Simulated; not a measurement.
## BeSe (h-MgO type): G0W0 against its settings

BeSe in the h-MgO structure (no longer in that coordination), relaxed with r2SCAN; one-shot G0W0 without spin-orbit coupling. Note: simulated data, non-magnetic, for a generated structure that need not be the stable one.

```cif
data_structure
_symmetry_space_group_name_H-M 'P6_3/mmc'
_symmetry_Int_Tables_number 194
_cell_length_a 3.6678
_cell_length_b 3.6678
_cell_length_c 7.4083
_cell_angle_alpha 90.000
_cell_angle_beta 90.000
_cell_angle_gamma 120.000
_cell_volume 86.31
loop_
_atom_site_label
_atom_site_type_symbol
_atom_site_symmetry_multiplicity
_atom_site_Wyckoff_symbol
_atom_site_fract_x
_atom_site_fract_y
_atom_site_fract_z
_atom_site_occupancy
Be1 Be 2 c 0.33333 0.66667 0.25000 1
Se1 Se 2 d 0.66667 0.33333 0.25000 1
```

Gaps are read over the mesh points alone. G0W0 here is at a finite number of bands, screening cutoff and k mesh, not at the basis limit.

| start | potentials | frequency model | mesh | empty bands | screening cutoff (eV) | Kohn-Sham gap (eV) | G0W0 gap (eV) | rough cost |
| --- | --- | --- | --- | --- | --- | --- | --- | --- |
| PBE | PAW | contour deformation | 6×6×2 | 140 | 80 | 3.64 | 4.83 | 80 core-seconds |
| PBE | PAW | contour deformation | 6×6×2 | 324 | 140 | 3.64 | 4.98 | 7 core-minutes |
| PBE | PAW | contour deformation | 6×6×2 | 596 | 210 | 3.64 | 5.06 | 29 core-minutes |
| HSE06 | PAW | contour deformation | 6×6×2 | 324 | 140 | 4.60 | 5.44 | 13 core-minutes |
| LDA | PAW | contour deformation | 6×6×2 | 324 | 140 | 3.49 | 4.87 | 6 core-minutes |
| r2SCAN | PAW | contour deformation | 6×6×2 | 324 | 140 | 4.18 | 5.25 | 6 core-minutes |
| PBE | PAW | Godby-Needs pole | 6×6×2 | 324 | 140 | 3.64 | 4.99 | 9 core-minutes |
| PBE | PAW | contour deformation | 6×6×4 | 140 | 80 | 3.44 | 4.61 | 2.8 core-minutes |
| PBE | norm-conserving | contour deformation | 6×6×2 | 324 | 140 | 3.64 | 4.94 | 21 core-minutes |

Over the mesh points the PBE gap of 3.64 eV becomes a quasiparticle gap of 5.06 eV (k = (1/6, 1/3, 0) to L), a change of +1.42 eV. Renormalisation factors Z lie between 0.75 and 0.81.

Raising bands and cutoff together moves the gap by +0.15 eV (80 to 140 eV), then +0.08 eV (140 to 210 eV); the last step is still large, so the basis limit isn't reached. Starting from HSE06 (4.60 eV against PBE's 3.64 eV) gives 5.44 eV, +0.46 eV from G0W0@PBE at the same screening cutoff. Starting from LDA (3.49 eV against PBE's 3.64 eV) gives 4.87 eV, -0.11 eV from G0W0@PBE at the same screening cutoff. Starting from r2SCAN (4.18 eV against PBE's 3.64 eV) gives 5.25 eV, +0.27 eV from G0W0@PBE at the same screening cutoff. The Godby-Needs plasmon pole differs from contour deformation by +0.01 eV. A 6×6×4 mesh in place of 6×6×2 changes the opening over PBE by -0.01 eV (the gap on the mesh by -0.22 eV, the PBE gap by -0.20 eV). Norm-conserving potentials (wave cutoff 1800 eV against 420 eV) shift the quasiparticle gap by -0.04 eV and the PBE gap by 0.00 eV. r2SCAN runs take a wave cutoff of 500 eV.

Coordinates of k points refer to the reciprocal vectors of the primitive cell of the runs.

Hardware used for the timed runs behind this: 2 threads of Arm Neoverse V2. The hosts were shared, and the program was a development build.
